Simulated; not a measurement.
All numbers below come from an electronic-structure code, DFT PBE, scalar-relativistic, plane waves, PAW. All cells share a 420 eV cutoff and Γ-centred k meshes spaced about 0.3 Å⁻¹ or finer (0.25 for metals, 2π included). No spin polarisation.

A search over trial structures of HfH3Cl gave this relaxed cell.

```
Hf H Cl
1.0
     3.43889    0.00000    0.00000
    -1.71944    2.97817    0.00000
     0.00000    0.00000   11.98788
Hf H Cl
2 6 2
Direct
  0.33333 0.66667 0.13993
  0.66667 0.33333 0.86007
  0.33333 0.66667 0.95992
  0.33333 0.66667 0.80481
  0.00000 0.00000 0.86970
  0.66667 0.33333 0.04008
  0.66667 0.33333 0.19519
  0.00000 0.00000 0.13030
  0.33333 0.66667 0.33542
  0.66667 0.33333 0.66458
```

Wave vectors count in units of this cell's reciprocal vectors.

**Question.** Is it a true minimum?

**Answer.** No. The phonons on a 3×3×1 q mesh of the computed 10-atom cell go imaginary, to 1222i cm⁻¹ at q = (0.33, 0.33, 0.00). (Phonon run: 12×12×4 k mesh, Gaussian smearing of 0.10 eV.) With atoms moved at random and symmetry off, it falls by 21 meV/atom into P1 (No. 1). Conventional cell: a = 3.588 Å, b = 3.588 Å, c = 11.858 Å, α = 88.3°, β = 88.1°, γ = 60.5°. Around Hf on its first site lie 8 H at 1.96–2.13 Å and 1 Cl at 2.32 Å; Hf on its second site has 8 H at 1.96–2.13 Å and 1 Cl at 2.32 Å; H on its first site has 2 Hf at 1.96 Å, 5 H at 2.02–2.21 Å, 2 H at 2.34–2.40 Å and 1 H at 2.62 Å; around Cl on its first site lies 1 Hf at 2.32 Å; 6 more sites not described.

```
Hf H Cl
1.0
     3.58831    0.00000    0.00000
     1.76565    3.12405    0.00000
     0.39954    0.17344   11.85024
Hf H Cl
2 6 2
Direct
  0.76177 0.63657 0.14001
  0.36710 0.23439 0.85997
  0.46538 0.89090 0.99860
  0.69238 0.57960 0.84177
  0.02188 0.91456 0.85457
  0.10918 0.53469 0.00142
  0.41596 0.31204 0.15822
  0.08137 0.98213 0.14547
  0.74564 0.67027 0.33545
  0.33933 0.24486 0.66453
```

Weakly bound directions are ill-defined at this level, which has no dispersion term. These runs have no spin–orbit coupling, which can matter for Hf. Phonons of metals hang on the k mesh and the smearing.

Wall time of the runs, where recorded: PBE cell relaxation (2 runs, 10 atoms), 26 s to 15 min each on one thread; PBE phonon run, 19 min on 3 threads. They ran on Intel Xeon 6975P-C (Granite Rapids). Launch command of the longest: `dft run input.yaml --threads 3 --pin off --max-ram 7680MiB --backend cpu --events-out ev --progress --plain --runs-dir out`. The times give a sense of scale, and aren't a controlled comparison. The hosts were shared, and the program was a development build.
